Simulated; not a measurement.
## Relaxing lanthanum (hcp)

Computed with an electronic-structure code, DFT, RPBE, plane waves (420 eV) with PAW, scalar-relativistic. The PAW files were generated under PBE, with cores re-solved for the functional.

k-point mesh 10×10×5, Fermi-Dirac smearing 0.1 eV, no spin polarisation. Cell and atoms relax.

Starting structure:

```yaml
crystal:
  lattice:
    - [3.75424, 0.00000, 0.00000]
    - [-1.87712, 3.25126, 0.00000]
    - [0.00000, 0.00000, 6.13067]
  atoms:
    - { symbol: La, position: [0.33333, 0.66667, 0.25000] }
    - { symbol: La, position: [0.66667, 0.33333, 0.75000] }
```

Q: What cell does the relaxation end in?

A: P6_3/mmc with a = 3.860 Å, c = 6.183 Å (c/a = 1.602); 39.89 Å³ per atom against 37.42 at the start (6.6 %).

Q: How much energy does the relaxation gain?

A: 12.2 meV per atom.

Path of the relaxation (the plane waves are chosen anew near the end, which can shift the energy a little):

```csv
step,E − E(final) (meV/atom),V (Å³/atom),P (GPa),max force (eV/Å)
0,12.22,37.416,1.57,0.000
1,1.84,39.002,0.51,0.000
2,0.16,39.842,0.01,0.000
3,0.08,39.903,-0.02,0.000
4,0.06,39.888,-0.01,0.000
5,0.00,39.888,0.00,0.000
```

Run time: the RPBE relaxation behind this (2 atoms in its input) needed 10 s of wall time on 2 threads (processor not recorded). The program was a development build.
